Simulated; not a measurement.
Ni: forces and stress of a distorted cell

Cell: elemental Ni in the CdI2 structure, strained and with atoms displaced, one atom being moved towards a neighbour.

Level of theory: PBE (all-electron LAPW, scalar relativity, no spin–orbit coupling, point nucleus). Brillouin zone: 3×3×2 (shift 0.0, 0.0, 0.5 mesh steps), Fermi–Dirac smearing of 0.15 eV; a denser mesh would shift the values. For a metal, stress, forces and moments on so few k-points can be far from the converged ones. The run is spin-unpolarised. So it leaves out the moments that atoms of Ni often carry. Labels count atoms in the order given.

```
CELL_PARAMETERS angstrom
3.06655 -0.02223 -0.17812
-1.55253 2.72373 0.06306
-0.29088 -0.04902 5.13333
ATOMIC_POSITIONS crystal
Ni 0.60308 0.22243 0.29638
Ni 0.87409 0.88788 0.53238
Ni 0.22772 0.63565 0.09354
```

Forces (eV/Å): Ni1 (-3.270, 4.968, 1.686); Ni2 (2.927, -1.035, 4.404); Ni3 (0.342, -3.934, -6.090).

Stress (GPa; xx, yy, zz, yz, xz, xy; compression positive): 12.52, 41.95, 29.82, 10.37, 9.33, -3.17.

```json
{
  "All-electron free energy E − TS (its zero hangs on the relativistic scheme and nucleus)": "-124144.505 eV",
  "Pressure": "28.09 GPa",
  "Largest force": "7.258 eV/Å"
}
```

Problem. Repeat with r2SCAN by all-electron PAW datasets generated for the cell without frozen cores, scalar-relativistic, point nucleus.

Solution. Beside PBE, the pressure falls by 6.42 GPa to 21.67 GPa, and the forces move by 0.443 eV/Å (r.m.s. over the atoms).

Forces in eV/Å:
```
Ni1  -3.214  4.803  1.697
Ni2   2.839 -0.994  3.884
Ni3   0.375 -3.809 -5.580
```

Problem. Now LDA (PW92) by all-electron full-potential LAPW, scalar-relativistic, point nucleus at the same geometry. How do the results move?

Solution. Relative to PBE, the pressure goes down by 12.18 GPa to 15.91 GPa, and the forces move by 0.832 eV/Å (r.m.s. over the atoms).

Forces (eV/Å): Ni1 (-3.003, 4.670, 1.590); Ni2 (2.679, -0.974, 3.509); Ni3 (0.324, -3.696, -5.099).
